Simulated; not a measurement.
# Ga2SbP: the band gap up the ladder of functionals

An exercise on one series of results from a longer session: the logs are not shown, and one member is left open.

The runs shown are made with an electronic-structure code. PAW datasets, plane waves. No spin polarisation. The prototype was imposed, so other structures may be more stable.

## The system as given

The cell was relaxed beforehand with r2SCAN.

It is orthorhombic, Pmn2_1 (No. 31); conventional cell a = 4.081 Å, b = 7.086 Å, c = 6.702 Å, 24.22 Å³ an atom. P has 4 Ga at 2.36–2.44 Å; Sb has 4 Ga at 2.59–2.64 Å; Ga has 3 P at 2.42–2.44 Å and 1 Sb at 2.64 Å; Ga has 1 P at 2.36 Å and 3 Sb at 2.59–2.61 Å.

As a file:

```
CELL_PARAMETERS angstrom
4.08102 0.00000 0.00000
0.00000 7.08594 0.00000
0.00000 0.00000 6.70153
ATOMIC_POSITIONS crystal
P 0.00000 0.92949 0.99422
Sb 0.50000 0.41200 0.00563
P 0.50000 0.07051 0.49422
Sb 0.00000 0.58800 0.50563
Ga 0.00000 0.93322 0.35577
Ga 0.50000 0.38921 0.39438
Ga 0.50000 0.06678 0.85577
Ga 0.00000 0.61079 0.89438
```

The first run:

Input file input.yaml:

```yaml
crystal:
  lattice:
    - [4.0810156991, 0.0, 0.0]
    - [0.0, 7.0859439592, 0.0]
    - [0.0, 0.0, 6.7015341154]
  atoms:
    - { symbol: P, position: [0.0, 0.9294886248, -0.0057805982] }
    - { symbol: Sb, position: [0.5, 0.4119993468, 0.0056346949] }
    - { symbol: P, position: [0.5, 0.0705113752, 0.4942194018] }
    - { symbol: Sb, position: [0.0, 0.5880006532, 0.5056346949] }
    - { symbol: Ga, position: [0.0, 0.9332155918, 0.355769196] }
    - { symbol: Ga, position: [0.5, 0.3892126721, 0.3943767072] }
    - { symbol: Ga, position: [0.5, 0.0667844082, 0.855769196] }
    - { symbol: Ga, position: [0.0, 0.6107873279, 0.8943767072] }
kpoints:
  mp_grid: { grid: [6, 4, 4] }
  band_path:
    path:
      - [[0.0, 0.0, 0.0], [0.5, 0.0, 0.0], [0.5, 0.5, 0.0], [0.0, 0.5, 0.0], [0.0, 0.0, 0.0], [0.0, 0.0, 0.5], [0.5, 0.0, 0.5], [0.5, 0.5, 0.5], [0.0, 0.5, 0.5], [0.0, 0.0, 0.5]]
      - [[0.5, 0.0, 0.0], [0.5, 0.0, 0.5]]
      - [[0.0, 0.5, 0.0], [0.0, 0.5, 0.5]]
      - [[0.5, 0.5, 0.0], [0.5, 0.5, 0.5]]
    npoints: 10
hamiltonian:
  xc: pbe
scf:
  occupations: { method: fermi_dirac, width: 0.02 }
  n_extra_bands: 6
output:
  forces: true
  stress: true
  eigenvalues: true
  write_density: true
  write_potential: true
  elf: true
  volumetric_format: npy
```

Launch:

```bash
dft run input.yaml --threads 4 --pin off --max-ram 6451MiB --backend cpu --events-out ev --progress --plain --runs-dir out
```

Among the steps run: PBE band path; r2SCAN; HSE06; PBE+SOC at the same geometry.

One of the session's tables, all rows but one given; the rest of the session is left out.

```
  level  gap (eV)
    PBE     -0.01
 r2SCAN         ?
  HSE06      0.56
PBE+SOC     -0.03
```

Estimate the missing values for r2SCAN.

As computed: gap (eV): 0.20. In the column «gap (eV)» it lies between PBE (-0.01) and HSE06 (0.56).

Meshes: PBE 6×4×4, r2SCAN 6×4×4, HSE06 4×2×2, PBE+SOC 6×4×4

PBE finds no gap, while r2SCAN, HSE06 open one of up to 0.56 eV: the level of theory decides whether this is called a metal.

Caveats from the session: Warnings in the runs' records: stress scf threshold loose, stress exchange threshold loose.

Cost: 4 timed runs behind this (inputs of 8 atoms) took 24 s to 2.3 min of wall time each, on 4 threads of Arm Neoverse V2. For example: r2SCAN single point, 24 s; PBE band structure, 35 s; HSE06 single point, 2.2 min. Each time covers all that its run computed. The hosts were shared, and the program was a development build.
